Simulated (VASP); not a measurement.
RbCl:

```
CELL_PARAMETERS angstrom
0.00000 3.68767 3.68767
3.68767 0.00000 3.68767
3.68767 3.68767 0.00000
ATOMIC_POSITIONS crystal
Rb 0.00000 0.00000 0.00000
Cl 0.25000 0.25000 0.25000
```

The cell was built by a generator and needn't be a form met in nature.

Base run:

| Quantity | Value |
| --- | --- |
| Program | VASP 6.6.1 |
| Functional | HSE06 |
| Potentials or basis | VASP PAW PBE potentials, release 64 (Rb_sv, Cl) |
| Cutoff | 520 eV |
| k mesh | 4 × 4 × 4 |
| Occupations | gaussian, width 0.01 eV |
| Spin | no spin polarisation |

Its results: band gap on the k mesh 5.71 eV, indirect (least direct gap 5.84 eV); pressure 0.1 GPa.

Q: The run is repeated on the same cell with these changes: functional from HSE06 to PBE; further incar settings from ALGO = Normal; EDIFF = 1e-07; NBANDS = 15 to ALGO = Fast; EDIFF = 1e-06; NBANDS = 15. What comes out?

A: Band gap on the k mesh 4.48 eV, indirect (least direct gap 4.61 eV); pressure 0.2 GPa.

Caveats: the PAW data sets were made with another functional, which shifts forces and pressure a little (some runs).

A k mesh can miss the band edges.

Wall time of the runs with 2 atoms in the input: PBE single point, 10 s; HSE06 single point, 8.3 min. They ran on one MPI rank of Intel Xeon 6975P-C (Granite Rapids). Launch command: `mpirun -np 1 vasp_std > vasp.out`. Each time covers all that its run computed. The hosts were shared, so the times are rough.
